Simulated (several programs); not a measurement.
# What each method gives for MoSTe (Janus 1T monolayer)

MoSTe (Janus 1T monolayer), relaxed with r2SCAN in the unnamed code, was computed with several methods. The sheet's in-plane cell has a = 3.341 Å, b = 3.341 Å (γ = 120.0°), and its outermost atoms lie 3.42 Å apart along the normal. Mo has 3 S at 2.41 Å and 3 Te at 2.77 Å; S has 3 Mo at 2.41 Å; Te has 3 Mo at 2.77 Å. The calculation is spin-unpolarised, and the structure need not be a phase that has been made.

```yaml
crystal:
  lattice:
    - [3.34122, 0.00000, 0.00000]
    - [-1.67061, 2.89358, 0.00000]
    - [0.00000, 0.00000, 30.55030]
  atoms:
    - { symbol: Mo, position: [0.00000, 0.00000, 0.30050] }
    - { symbol: S, position: [0.33333, 0.66667, 0.34766] }
    - { symbol: Te, position: [0.66667, 0.33333, 0.23563] }
```
The sheet repeats along a and b alone.

Gaps and times are for a single point on this cell. Times are rough, from shared hosts (Arm Neoverse V1), and each method has its own mesh and cell size. PM6 (MOPAC), PM7 (MOPAC), GFN1-xTB (tblite), GFN2-xTB (tblite) treat a cluster of cells at its zone centre, which samples few k points: where these miss a band edge, the gap comes out too large for that reason alone. Gaps from k meshes are read at a limited set of points (mesh, symmetry points, PBE's band edges), so each method's own least gap may be somewhat smaller. xTB and the PM methods were fitted mostly to molecules, and can miss a solid's gap by electronvolts. Minimal bases can be far off for gaps. Times of the plane-wave ladder aren't listed, since it ran on unlike processors and cards. GLLB-SC's gap includes the derivative discontinuity. d marks a direct gap, i an indirect one (no mark: not told apart).

| method | kind | gap (eV) | atoms computed | processor time |
| --- | --- | --- | --- | --- |
| GFN1-xTB (tblite) | tight binding | 0.47 | cluster | – |
| GFN2-xTB (tblite) | tight binding | 0 | cluster | – |
| light PBE (260 eV and a coarse mesh) | light plane-wave | 0.20 i | 3 | 5 s |
| PM7 (MOPAC) | semi-empirical | 3.96 | cluster | – |
| PM6 (MOPAC) | semi-empirical | 3.91 | cluster | – |
| PBE | semilocal | 0.21 i | 3 | – |
| PBE/single zeta (GPAW) | small basis | 0.15 i | 3 | – |
| LDA | semilocal | 0.20 i | 3 | – |
| PBE+SOC | semilocal | 0.14 i | 3 | – |
| r2SCAN | semilocal | 0.20 i | 3 | – |
| HSE06 | hybrid | 0.24 i | 3 | – |
| GLLB-SC (GPAW) | model potential | 0.31 | 3 | – |
| PBE0 | hybrid | 0.52 i | 3 | – |
| HSE06+SOC | hybrid | 0.16 i | 3 | – |
| r2SCANh | hybrid | 0.33 i | 3 | – |

Against HSE06 (0.24 eV) and with closed or daggered gaps left aside, the nearest gap at the points sampled is that of PBE (-0.03 eV) and the farthest that of PM7 (MOPAC) (+3.72 eV). HSE06 is only a yardstick of convenience, and nearness to it can be luck.

Only the rows marked +SOC include spin-orbit coupling.
